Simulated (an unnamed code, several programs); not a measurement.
Ca3PbO built on the antiperovskite prototype, relaxed with r2SCAN in the unnamed code (plane waves, PAW): it is cubic, Pm-3m (No. 221); a = 4.837 Å in the conventional setting, 22.64 Å³ an atom. Pb has 12 Ca at 3.42 Å; O has 6 Ca at 2.42 Å; Ca has 2 O at 2.42 Å and 4 Pb at 3.42 Å. The cell was then scaled with its shape and fractional coordinates held. Values at 0 K without nuclear motion; spin polarisation is off, and the phase may be a hypothetical one.

| V (Å³/atom) | E (meV/atom) |
| --- | --- |
| 21.279 | 16.35 |
| 22.638 | 0.00 |
| 23.317 | 3.57 |
| 23.996 | 13.49 |

Task: Pass a cubic E = c₀ + c₁u + c₂u² + c₃u³, with u = V − 22.808 Å³, through these points.

Result: c₀ = 0.24, c₁ = +2.737, c₂ = 7.784, c₃ = -0.5876 (meV and Å³).

Task: Where is the minimum, and what bulk modulus follows?

Result: dE/du = 0 at u = -0.172, so V₀ = 22.64 Å³. B = V₀ d²E/dV² = 22.64 × (2c₂ + 6c₃u) = 22.64 × 16.176 = 366 meV/Å³, and 1 meV/Å³ is 0.16022 GPa: 59 GPa. A third-order Birch-Murnaghan fit to all five points gives 22.63 Å³ and 58 GPa.

Task: Predict the energy and the pressure at the withheld volume, 21.959 Å³.

Result: With u = -0.849: E ≈ 3.89 meV and P = −dE/dV ≈ +1.88 GPa. The run gives 3.84 meV and, from its stress, +1.88 GPa.

Run times: 5 of the runs behind this (r2SCAN single point; inputs of 5 atoms) took 2 to 2.3 s of wall time each (median 2.2 s), on 2 threads of Intel Xeon 6975P-C (Granite Rapids). Launch command: `dft run input.yaml --threads 2 --pin off --max-ram 3686MiB --backend cpu --events-out ev --progress --plain --runs-dir out`. The hosts were shared, and the unnamed code was a development build.
